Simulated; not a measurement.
A field-response calculation (clamped ions) of HfSiO₄ on the sites of tetragonal HfO2 (it has left that coordination) with a plane-wave code, at the level r2SCAN. The geometry is the r2SCAN minimum.

```yaml
crystal:
  lattice:
    - [3.2856928626, 0.0, 0.0]
    - [0.0, 3.2856928626, 0.0]
    - [0.0, 0.0, 5.7004959659]
  atoms:
    - { symbol: Hf, position: [0.5, 0.5, 0.5] }
    - { symbol: Si, position: [0.0, 0.0, 0.0] }
    - { symbol: O, position: [0.5, 0.0, 0.6763713356] }
    - { symbol: O, position: [0.0, 0.5, 0.8779573389] }
    - { symbol: O, position: [0.0, 0.5, 0.3236286644] }
    - { symbol: O, position: [0.5, 0.0, 0.1220426611] }
kpoints:
  mp_grid: { grid: [6, 6, 4] }
hamiltonian:
  xc: r2scan
scf:
  occupations: { method: fixed }
dielectric: {}
```

Some lines of the output have been replaced by numbered gaps.
```
Functional definition: r2SCAN
  parameter k0 = 0.174
  parameter k1 = 0.065
  parameter a1 = 4.9479
  exchange = r2scan_x(k0 = k0, k1 = k1, a1 = a1)
  correlation = r2scan_c
Crystal: 6 atoms, lattice volume = 61.541 Å³
Basis set: ecut = 500 eV, 1537 PW (Γ)
Bands: 33, of which v1, the nominal top of the filled ones, is band 27 counted from 1 (26 counted from 0)
[1]
SCF 1 converged in 11 iterations: F = -18652.934762 eV  dr2 = 1.11e-12
SCF 1 converged in 4 iterations: F = -18652.891911 eV  dr2 = 1.61e-8
Free energy (F): -18652.934762 eV
Fermi energy:    11.135323 eV
--- Per-component energies (eV) ---
  E_band       = -59.065508
  E_kinetic    = 1181.500826
  E_local      = -7908.925125
  E_nonlocal   = -1036.087960
  E_hartree    = 3582.683516
  E_xc         = -631.487633
  E_vxc        = -770.781228
  E_paw        = -8114.572884
  E_vpaw       = 1265.815663
  E_vtau       = 44.041071
  E_ewald      = -5726.166991
  E_core_change = 0.117325
--- Dielectric response (ions clamped): 3 representative field directions + reference, inside a basis on a mesh of 144 k-points ---
  ε∞ (high-frequency dielectric tensor):
[2]
  Born effective charges Z* (e; rows j = field, columns β = displacement):
    site 0:
[3]
    site 1:
[4]
    site 2:
[5]
    site 3:
[6]
    site 4:
[7]
    site 5:
[8]
  ε∞ is read to err by 1.2e-2, Z* by 2.8e-2 e
```

Task: Fill in the blanks. They hold the Born charges, ε∞ (with the ionic part, where printed), the symmetry found.

Result:
```
[1]
Symmetry: 8 space group operations
[2]
        4.306441     0.000000     0.000000
        0.000000     4.306441     0.000000
        0.000000     0.000000     4.185444
[3]
         5.11289    0.00000    0.00000
         0.00000    5.11289    0.00000
         0.00000    0.00000    4.16591
[4]
         4.36105    0.00000    0.00000
         0.00000    4.36105    0.00000
         0.00000    0.00000    4.46830
[5]
        -1.55591    0.00000    0.00000
         0.00000   -3.66040    0.00000
         0.00000    0.00000   -2.15335
[6]
        -1.53968    0.00000    0.00000
         0.00000   -2.71794    0.00000
         0.00000    0.00000   -2.16375
[7]
        -3.66040    0.00000    0.00000
         0.00000   -1.55591    0.00000
         0.00000    0.00000   -2.15335
[8]
        -2.71794    0.00000    0.00000
         0.00000   -1.53968    0.00000
         0.00000    0.00000   -2.16375
```

Run as `dft run input.yaml --threads 4 --pin off --max-ram 6451MiB --backend cpu --events-out ev --progress --plain --runs-dir out`. Wall time 54 s on 4 threads of Arm Neoverse V1 (shared host); peak host memory 1.1 GiB.

No spin polarisation and no zero-point or thermal motion; the cell was built from a prototype and may be hypothetical.

Spin-orbit coupling is left out, which matters wherever the heavy atoms make up the band edges.
